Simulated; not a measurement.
PdS2 (1T monolayer) at its r2SCAN geometry, run at 2 levels of theory. Non-magnetic throughout. Whether this structure exists isn't addressed.

The HSE06+SOC input:
```yaml
crystal:
  lattice:
    - [3.5132987849, 0.0, 0.0]
    - [-1.7566493925, 3.0426059988, 0.0]
    - [0.0, 0.0, 29.7412674448]
  atoms:
    - { symbol: Pd, position: [0.0, 0.0, 0.3026098339] }
    - { symbol: S, position: [0.3333333333, 0.6666666667, 0.3448167546] }
    - { symbol: S, position: [0.6666666667, 0.3333333333, 0.2604029132] }
  periodic: [true, true, false]
kpoints:
  mp_grid: { grid: [6, 6, 1] }
  band_path:
    path:
      - [0.0, 0.0, 0.0]
      - [0.5, 0.0, 0.0]
      - [0.3333333333, 0.3333333333, 0.0]
      - [0.0, 0.234375, 0.0]
      - [0.2, 0.0, 0.0]
    npoints: 1
hamiltonian:
  xc: hse06
scf:
  occupations: { method: fixed }
  n_extra_bands: 8
magnetization:
  noncollinear: true
  spin_orbit: true
output:
  eigenvalues: true
```

Main results, then, where recorded, the levels near the gap in eV from the Fermi energy (columns number the bands from 0), one row a point of the path (Γ, M, K, Γ–M (0.47), Γ–M (0.40)):
```
Crystal: 3 atoms, lattice volume = 317.922 Å³
Symmetry: 12 space group operations + 12 with time reversal
Magnetic group: BNS 164.86 (UNI 1316)
```
```
Basis set: ecut = 420 eV, 6189 PW (Γ)
Bands: 38, of which v1, the nominal top of the filled ones, is band 30 counted from 1 (29 counted from 0)
k-points: 7 of 36
Exchange kernel: α = 0.2500, screened, ω = 0.2079 Å⁻¹, Wigner–Seitz truncation, v(0) = 1046.0887 eV·Å³, q-mesh 6×6×1
hybrid outer 1: dexx = +1.774e-2 eV, tail = 8.96e-5 eV
hybrid outer 2: dexx = +1.773e-6 eV, tail = 1.59e-7 eV, Δε = 3.68e-3 eV
Free energy (F): -8779.797353 eV
Fermi energy:    -6.748632 eV
```
```tsv
band_22	band_23	band_24	band_25	band_26	band_27	band_28	band_29	band_30	band_31	band_32	band_33	band_34	band_35
-1.656	-1.656	-0.736	-0.736	-0.102	-0.102	0.000	0.000	3.154	3.154	3.222	3.222	6.226	6.226
-3.302	-3.302	-2.443	-2.443	-1.977	-1.977	-1.596	-1.596	2.763	2.763	2.999	2.999	7.149	7.149
-3.713	-3.713	-2.465	-2.465	-1.697	-1.697	-1.692	-1.692	2.147	2.147	2.164	2.164	8.720	8.720
-2.490	-2.490	-1.054	-1.054	-0.540	-0.540	-0.341	-0.341	1.741	1.741	2.881	2.881	7.099	7.099
-2.331	-2.331	-0.841	-0.841	-0.383	-0.383	-0.270	-0.270	1.814	1.814	2.904	2.904	6.926	6.926
```

HSE06+SOC gives an indirect gap of 1.74 eV, from Γ to Γ–M (0.47 of the way from Γ); the least direct gap is 2.08 eV at Γ–M (0.47 of the way from Γ).

Problem. Another run on the same cell gave
```
Basis set: ecut = 420 eV, 6189 PW (Γ)
Bands: 19, of which v1, the nominal top of the filled ones, is band 15 counted from 1 (14 counted from 0)
k-points: 7 of 36
hybrid outer 1: dexx = +2.961e-2 eV, tail = 9.71e-5 eV
hybrid outer 2: dexx = +2.376e-6 eV, tail = 8.73e-8 eV, Δε = 3.79e-3 eV, ΔF = 1.66e-3 eV/Å
hybrid outer 3: dexx = +7.303e-9 eV, tail = 7.07e-9 eV, Δε = 2.01e-4 eV, ΔF = 5.93e-5 eV/Å
Free energy (F): -8780.632330 eV
Fermi energy:    -7.145523 eV
--- Forces (eV/Å), atoms counted from 1 ---
  atom   1  Pd      0.00000      0.00000      0.00000
  atom   2  S       0.00000      0.00000    -0.31343
  atom   3  S       0.00000      0.00000      0.31343
--- 2D stress c σ (N/m, compression-positive) ---
       -1.426540       0.000000       0.000000
        0.000000      -1.426540       0.000000
        0.000000       0.000000       0.000000
  P = ½ c Tr σ = -1.4265 N/m
```
```tsv
band_11	band_12	band_13	band_14	band_15	band_16	band_17
-1.684	-0.718	0.000	0.000	3.925	3.925	6.860
-3.361	-2.500	-1.946	-1.587	3.527	3.750	7.915
-3.758	-2.439	-1.700	-1.700	2.895	2.895	9.496
-2.506	-1.031	-0.490	-0.287	2.421	3.616	7.743
-2.348	-0.815	-0.326	-0.229	2.503	3.640	7.552
```
Which level of theory gave it?

Solution. It is PBE0, judged by the exchange loop and the size of the gap (a near hybrid could fit too), on 6×6×1; the blocks that differ from the first input, but for the band path:
```yaml
hamiltonian:
  xc: pbe0
scf:
  occupations: { method: fixed }
  n_extra_bands: 4
output:
  forces: true
  stress: true
  eigenvalues: true
```
(magnetization left out)
With PBE0 the valence top lies at Γ and the conduction bottom at Γ–M (0.47 of the way from Γ), 2.42 eV higher; the smallest vertical gap, at Γ–M (0.47 of the way from Γ), is 2.71 eV. The mean in-plane stress at these positions is -1.4 N/m, compression counted positive. The stress of a hybrid is loosely converged here.

Totals of different functionals, or with and without spin-orbit coupling, can't be compared.

Only the levels marked +SOC include spin-orbit coupling.

The meshes of the hybrids are coarse, so their gaps aren't converged to the digits shown.

Cost: 5 timed runs behind this (inputs of 3 atoms) needed 4.6 s to 2.6 min of wall time each (median 34 s), on 2 threads of AMD EPYC 7R13 (Zen 3), plus one NVIDIA H100 GPU for 4 of the runs. Of these: PBE band structure, 4.6 s on 2 threads; PBE relaxation, 25 s on one NVIDIA H100 GPU, with 2 threads; r2SCAN relaxation, 34 s on one NVIDIA H100 GPU, with 2 threads; PBE0 single point, 50 s on one NVIDIA H100 GPU, with 2 threads. This isn't a like-for-like benchmark. The hosts were shared with other jobs. The program was a development build.
